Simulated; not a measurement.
## Ga5Sb2As3 and its competing phases

The calculation used DFT PBE, scalar-relativistic, plane waves, PAW. All cells share a 420 eV cutoff and Γ-centred k meshes spaced at most about 0.3 Å⁻¹ (about 0.25 or finer for metals, 2π included). No spin polarisation.

Energies over the elements count from the elements' standard structures at the same level, with no fitted energy shifts.

Temperature and zero-point effects are left out. For metals, differences of a few meV/atom aren't resolved. Spin–orbit coupling, which can matter for Sb, is left out. The reference form of As is held partly by dispersion forces, which this level lacks.

The competitors are the elements and 8 reference phases of this chemical system (from databases or known types: Ga2SbAs, Ga3As, Ga3Sb, GaAs, GaSb, GaSb3, GaSbAs2, SbAs), relaxed at the same level; other known phases may be missing.

The candidate was reached from: Sb and As ordered on zinc blende sites.

```
Ga Sb As
1.0
    -2.09890    2.09890   14.84419
     2.09890   -2.09890   14.84419
     2.09890    2.09890  -14.84419
Ga Sb As
5 2 3
Cartesian
  0.0000 0.0000 20.8619
  0.0000 0.0000 8.8264
  0.0000 0.0000 26.8882
  0.0000 0.0000 14.8442
  0.0000 0.0000 2.8002
  2.0989 0.0000 10.4348
  2.0989 0.0000 4.4094
  0.0000 2.0989 13.4452
  0.0000 2.0989 1.3990
  0.0000 2.0989 7.4221
```

Question: Into what would it decompose?

Answer: Its formation energy is -0.250 eV/atom. The lowest competing mixture at this composition is this:

```
phase      space group  source  share of atoms  ΔE_f (eV/atom)
 GaAs  F-43m (No. 216)     COD          0.6000          -0.352
 GaSb  F-43m (No. 216)     COD          0.4000          -0.166
```

The mixture lies at -0.278 eV/atom, and the candidate lies 28 meV/atom above it. The candidate matches no cell in the subsets of the Crystallography Open Database and the Materials Project at hand. That margin is within the range where metastable phases are often made. Whether it is a true minimum wasn't tested by phonons.
